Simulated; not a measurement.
Method: DFT PBE, scalar-relativistic, plane waves, PAW. All cells share a 420 eV cutoff and Γ-centred k meshes spaced at most about 0.3 Å⁻¹ (about 0.25 or finer for metals, 2π included). No spin polarisation.

Each guess is relaxed in cell and atoms at zero pressure, on a coarse mesh first where it starts far from rest and then on a converged one. The steps can't lower the symmetry of the start, but it can rise. Energies are static (0 K, no zero-point motion).

Two unrelaxed guesses for TeS₂F₂:

Guess 1.

Space group I4/mmm (No. 139). a = 4.387 Å, b = 4.387 Å, c = 10.517 Å, α = 90.00°, β = 90.00°, γ = 90.00°
```tsv
atom	site	symmetry	x	y	z
Te	2a	4/mmm	0.0000	0.0000	0.0000
S	4e	4mm	0.5000	0.5000	0.1294
F	4d	-4m2	0.5000	0.0000	0.2500
```

Guess 2.

Space group P-3m1 (No. 164). a = 4.328 Å, b = 4.328 Å, c = 7.110 Å, α = 90.00°, β = 90.00°, γ = 120.00°
| atom | site | symmetry | x | y | z |
| --- | --- | --- | --- | --- | --- |
| Te | 1a | -3m. | 0.0000 | 0.0000 | 0.0000 |
| S | 2d | 3m. | 0.3333 | 0.6667 | 0.2507 |
| F | 2d | 3m. | 0.3333 | 0.6667 | 0.6342 |

Question: Where do they end, and which end is lower?

Answer: Guess 2 ends lower, by 292 meV/atom. Guess 1: I4/mmm at 20.2 Å³/atom → I4/mmm at 16.4 Å³/atom; Guess 2: P-3m1 at 23.1 Å³/atom → P-3m1 at 19.3 Å³/atom. The shortest distance is 2.08 Å (S–S) in the end of guess 1 and 2.35 Å (S–F) in the end of guess 2. The end of guess 1 holds S–S pairs (shortest 2.08 Å); in the end of guess 2 the shortest S–S distance is 3.59 Å. End of guess 1. Conventional cell: a = 3.950 Å, c = 10.496 Å. Around Te lie 8 S at 2.98 Å and 8 F at 3.28 Å; S has 1 S at 2.08 Å, 4 F at 2.53 Å and 4 Te at 2.98 Å; F has 4 S at 2.53 Å, 4 F at 2.79 Å and 4 Te at 3.28 Å (long contacts). End of guess 2. Conventional cell: a = 3.934 Å, c = 7.212 Å. Around Te lie 6 S at 2.66 Å and 6 F at 3.03 Å; around S lie 3 F at 2.35 Å and 3 Te at 2.66 Å; around F lie 3 S at 2.35 Å and 3 Te at 3.03 Å (long contacts).

Ends held by symmetry can be saddle points. Neither end is the lowest form computed: that has space group P6/mmm (No. 191) and lies 30 meV/atom below the better end. Weakly bound directions are ill-defined at this level, which has no dispersion term (P-3m1, I4/mmm), and this can change margins and order among such cells. Spin–orbit coupling, which can matter for Te, is left out. Some structure types and database cells were kept out of the candidates from the start, so a known form may be missing.
